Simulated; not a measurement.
Polymorphs of In₃As

These are results of DFT PBE, scalar-relativistic, plane waves, PAW, not measurements. Settings: cutoff 420 eV, Γ-centred meshes spaced at most about 0.3 Å⁻¹, and about 0.25 Å⁻¹ or finer for metals (2π included), Gaussian smearing. No spin polarisation.

The zero of energy is the elements' standard structures at the same level; no fitted shifts are applied.

These are static total energies at zero pressure. The comparison covers the computed candidates alone. For metals, differences of a few meV/atom aren't resolved. The reference form of As is held partly by dispersion forces, which this level lacks.

Invented guesses and database cells were relaxed alike, and ends that match in structure were merged. ΔE counts from the first row. Coordination counts In atoms around As (those within 1.25 times the shortest such distance or 1.15 times the sum of covalent radii; a plus sign parts nearer from farther groups; the shortest distance is added where it is long for a bond). The ends were matched against large subsets of the Crystallography Open Database and the Materials Project, so a missing match doesn't prove that a structure is unreported.

```
 #                   reached from               type and space group  atoms  Å³/atom        coordination  ΔE (meV/atom)  gap on mesh (eV)       in databases
 1  Ni3Sn (D0_19) type (P6_3/mmc)  Ni3Sn (D0_19), P6_3/mmc (No. 194)      8     25.9    As 12 from 3.2 Å              0              0.00           no match
 2            Cu3Pd type (P4/mmm)                   P4/mmm (No. 123)      4     25.6    As 12 from 3.3 Å             18              0.00   loose match only
 3       a Materials Project cell      Cu3Au (L1_2), Pm-3m (No. 221)      4     25.7    As 12 from 3.3 Å             23              0.00  Materials Project
 4                    random cell                   I4/mmm (No. 139)      4     25.6  As 10+4 from 3.2 Å             38              0.00           no match
 5  anti-BiF3 (D0_3) type (Fm-3m)       BiF3 (D0_3), Fm-3m (No. 225)      4     25.9   As 8+6 from 3.2 Å             45              0.00           no match
 6                    random cell                    Im-3m (No. 229)      4     26.7                As 6             54              0.00           no match
 7          Na3As type (P6_3/mmc)          Na3As, P6_3/mmc (No. 194)      8     27.5              As 5+6             57              0.00           no match
 8                    random cell                   P4/mmm (No. 123)      4     26.2                As 2             67              0.00           no match
 9               A15 type (Pm-3n)               A15, Pm-3n (No. 223)      8     26.3    As 12 from 3.3 Å             68              0.00           no match
10                    random cell                     R-3m (No. 166)      4     37.8                As 6            295              0.00           no match
```

The lowest: Space group P6_3/mmc (No. 194), hexagonal, a = 6.812 Å, c = 5.157 Å. In has 2 As at 3.21 Å, 6 In at 3.28–3.30 Å, 2 As at 3.41 Å and 2 In at 3.51 Å; As is surrounded by 6 In at 3.21 Å and 6 In at 3.41 Å. Its energy over the elements is +0.06 eV/atom. The separate elements lie lower, so it is unstable against them. It is an invented cell; the lowest one relaxed from a database has the Cu3Au (L1_2) type, space group Pm-3m (No. 221) and lies 23 meV/atom higher.

Space group P6_3/mmc (No. 194). a = 6.812 Å, b = 6.812 Å, c = 5.157 Å, α = 90.00°, β = 90.00°, γ = 120.00°
```
atom  site  symmetry       x       y       z
  In    6h       mm2  0.8281  0.6562  0.2500
  As    2c      -6m2  0.3333  0.6667  0.2500
```

The second: Space group P4/mmm (No. 123), tetragonal, a = 4.840 Å, c = 4.371 Å. In on a site of symmetry mmm is surrounded by 4 As at 3.26 Å and 8 In at 3.26–3.42 Å; In on a site of symmetry 4/mmm has 8 In at 3.26 Å and 4 As at 3.42 Å; As is surrounded by 12 In at 3.26–3.42 Å. Counting In atoms around As, the first has As 12 from 3.2 Å and the second has As 12 from 3.3 Å. Cells relaxed within their symmetry can be saddle points. Some structure types and database cells were kept out of the candidates from the start, so a known form may be missing.
